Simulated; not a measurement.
A relaxed cell of BeZn₃Se₄ is given with its symmetry left out. The cell was found from a structure generator's guess, not taken from experiment.

Level of theory: DFT PBE, scalar-relativistic, plane waves, PAW. Cutoff 420 eV, Γ-centred mesh, Gaussian smearing, no spin polarisation.

```cif
data_structure
_symmetry_space_group_name_H-M 'P 1'
_symmetry_Int_Tables_number 1
_cell_length_a 3.9407
_cell_length_b 3.9407
_cell_length_c 11.2826
_cell_angle_alpha 90.000
_cell_angle_beta 90.000
_cell_angle_gamma 90.000
_cell_volume 175.21
loop_
_atom_site_label
_atom_site_type_symbol
_atom_site_fract_x
_atom_site_fract_y
_atom_site_fract_z
_atom_site_occupancy
Be1 Be 0.00000 0.00000 0.50000 1
Zn1 Zn 0.00000 0.00000 0.00000 1
Zn2 Zn 0.50000 0.50000 0.26187 1
Zn3 Zn 0.50000 0.50000 0.73813 1
Se1 Se 0.50000 0.00000 0.13096 1
Se2 Se 0.00000 0.50000 0.39394 1
Se3 Se 0.50000 0.00000 0.60606 1
Se4 Se 0.00000 0.50000 0.86904 1
```

Formation energies are uncorrected and refer to the elements' standard structures at the same level.

(1) Find its symmetry and describe it.

(2) How far does it lie from the elements in energy?

(3) Is it a metal?

## Answers

(1) P-4m2 (No. 115), with Be and Zn ordered on zinc blende sites. Conventional cell: a = 3.941 Å, c = 11.283 Å. Be has 4 Se at 2.31 Å; Zn on a site of symmetry -4m2 has 4 Se at 2.46 Å; Zn on a site of symmetry 2mm is surrounded by 4 Se at 2.46–2.47 Å; Se on its first site is surrounded by 4 Zn at 2.46 Å; 1 more site not described.

(2) −0.710 eV/atom. It lies below the elements, which doesn't yet make it stable against other compounds or structures.

(3) No, the gap on the 8×8×4 mesh is 1.63 eV.

The last run used an 8×8×4 mesh (in the run's order of axes) for its 8-atom cell and Gaussian smearing of 0.02 eV. Kohn–Sham gaps at this level usually fall short of measured ones. The reference form of Se is held partly by dispersion forces, which this level lacks. A structure relaxed within its symmetry needn't be a true minimum.

Wall time of the runs with 8 atoms in the input, where recorded: PBE single point, 13 s; PBE cell relaxation (2 runs), 58 s to 3.4 min each. They ran on one thread of AMD EPYC 7R43 (Zen 3). Launch command: `dft run input.yaml --threads 1 --pin off --max-ram 2560MiB --backend cpu --events-out ev --progress --plain --runs-dir out`. This isn't a like-for-like benchmark. The hosts were shared with other jobs. The program was a development build.
